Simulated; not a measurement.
The Cs–Re system

These are results of an electronic-structure code, DFT PBE, scalar-relativistic, plane waves, PAW, not measurements. All cells share a 420 eV cutoff and Γ-centred k meshes spaced at most about 0.3 Å⁻¹ (about 0.25 or finer for metals, 2π included). No spin polarisation.

Formation energies are uncorrected and refer to the elements' standard structures at the same level.

All energies are static (0 K, no zero-point motion). These runs have no spin–orbit coupling, which can matter for Re.

Database cells and invented structures were relaxed alike (other known phases may be missing); the table has the lowest at each composition. The lowest database cells of Cs (-0.003) and Re (-0.002) lie slightly below the reference, and the hull starts from those values.

```tsv
phase	lowest structure	reached from	V (Å³/atom)	ΔE_f (eV/atom)	above hull (eV/atom)	gap on mesh (eV)
Cs3Re	Pm-3m (No. 221)	Cu3Au (L1_2) type (Pm-3m)	43.1	1.859	1.862	0.00
Cs2Re	R-3m (No. 166)	anti-cadmium chloride type (R-3m)	33.9	2.000	2.003	0.00
CsRe	Pnma (No. 62)	MnP type (Pnma)	40.5	1.331	1.333	0.00
CsRe2	P-3m1 (No. 164)	YCd2 type (P-3m1)	31.5	1.403	1.405	0.00
CsRe3	Fm-3m (No. 225)	YCd3 type (Fm-3m)	17.7	2.097	2.099	0.00
```

No compound lies below the elements; the nearest is CsRe at 1.331 eV/atom.

CsRe in this cell would release 1.33 eV/atom by parting into 50.0 % Cs + 50.0 % Re (shares of atoms). CsRe2 in this cell would release 1.40 eV/atom by parting into 33.3 % Cs + 66.7 % Re (shares of atoms). Cs3Re in this cell would release 1.86 eV/atom by parting into 75.0 % Cs + 25.0 % Re (shares of atoms). Some candidate types were left out of the draw beforehand, so a known form may be missing.
